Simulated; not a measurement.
Runs of the program on TiO. It takes space group P4/mmm (No. 123, tetragonal). Conventional cell: a = 3.009 Å, b = 3.009 Å, c = 3.680 Å, α = 90.00°, β = 90.00°, γ = 90.00°. Around Ti (site symmetry 4/mmm) lie 2 O at 1.84 Å. O (site symmetry 4/mmm) is surrounded by 2 Ti at 1.84 Å. The cell was built by a generator and needn't be a form met in nature.

| level | gap on the mesh (eV) | pressure (GPa) | relaxed volume (Å³/atom) |
| --- | --- | --- | --- |
| PBE+D3(BJ) | none | 0.0 | 15.93 |
| PBE+D4 | none | 0.0 | 16.24 |
| PBE+D3(BJ)-ATM | none | 0.0 | 16.02 |
| PBE | none | 0.0 | (a) |

Alike in all rows: task relaxation of cell and atoms; potentials or basis built-in PAW; no spin polarisation; cell relaxed; k mesh 9 × 9 × 7; cutoff (eV) 420; smearing fermi-dirac 0.05 eV.

Task: Fill in the values left out.

Result: (a) 16.73.

Caveats: the plane-wave basis is chosen anew once the cell has moved, so the energies of steps on either side of that aren't comparable; semilocal functionals often make such compounds metallic where correlation or magnetic order opens a gap, which also shifts bond lengths; pairwise dispersion overbinds metals, which lowers pressure and volume (some runs).

A gap of «none» marks a metal or a gap under the smearing width.

Cost: 4 timed runs behind this (inputs of 2 atoms) took 3.4 to 7.5 s of wall time each, on 2 threads of Arm Neoverse V2. Of these: PBE cell relaxation, 3.4 s; PBE+D3(BJ) cell relaxation, 6.6 s; PBE+D4 cell relaxation, 6.7 s. This isn't a like-for-like benchmark. The hosts were shared with other jobs. The program was a development build.
